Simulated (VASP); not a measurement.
# WSeS: work function with HSE06

The system is WSeS, a sheet with vacuum.

```
CELL_PARAMETERS angstrom
3.18267 0.00000 0.00000
-1.59134 2.75628 0.00000
0.00000 0.00000 19.20000
ATOMIC_POSITIONS crystal
S 0.66667 0.33333 0.41550
W 0.33333 0.66667 0.49574
Se 0.66667 0.33333 0.58512
```

The cell was built by a generator and needn't be a form met in nature.

| Quantity | Value |
| --- | --- |
| Program | VASP 6.6.1 |
| Task | work function |
| Functional | HSE06 |
| Potentials or basis | VASP PAW PBE potentials, release 64 (S, W_sv, Se) |
| Cutoff | 520 eV |
| k mesh | 6 × 6 × 1 |
| Occupations | gaussian, width 0.03 eV |
| Spin | no spin polarisation |
| Grid for exact exchange (PRECFOCK) | Fast |
| Dipole correction | yes |
| Screening parameter | 0.2 1/A |
| Further INCAR settings | ALGO = Normal; EDIFF = 1e-06 |

```
Largest force                          : 0.197 eV/Å
Band gap on the k mesh                 : 2.37 eV, indirect (least direct gap 2.47 eV)
Ionisation potential of the upper face : 5.41 eV
```

Forces on the atoms (eV/Å):
```
S    0.000  0.000  0.101
W    0.000  0.000  0.096
Se   0.000  0.000 -0.197
```

Levels at points of the mesh, in eV from the valence-band top:
```
           k point  band 9  band 10  band 11  band 12  band 13  band 14  band 15  band 16  band 17
(0.00, 0.00, 0.00)   -3.06    -2.78    -1.33    -1.33    -0.29     3.81     3.81     4.06     4.06
(0.50, 0.00, 0.00)   -4.98    -3.67    -2.64    -1.18    -1.09     3.60     3.83     4.79     5.65
```

Run time: 2.3 min on 4 MPI ranks on Intel(R) Xeon(R) Platinum 8259CL CPU @ 2.50GHz (Skylake/Cascade Lake), with other jobs on the host, peak memory 0.38 GiB a rank.

Caveat: the PAW data sets were made with another functional, which shifts forces and pressure a little; spin-orbit coupling is left out, which moves the levels of the heavy elements.
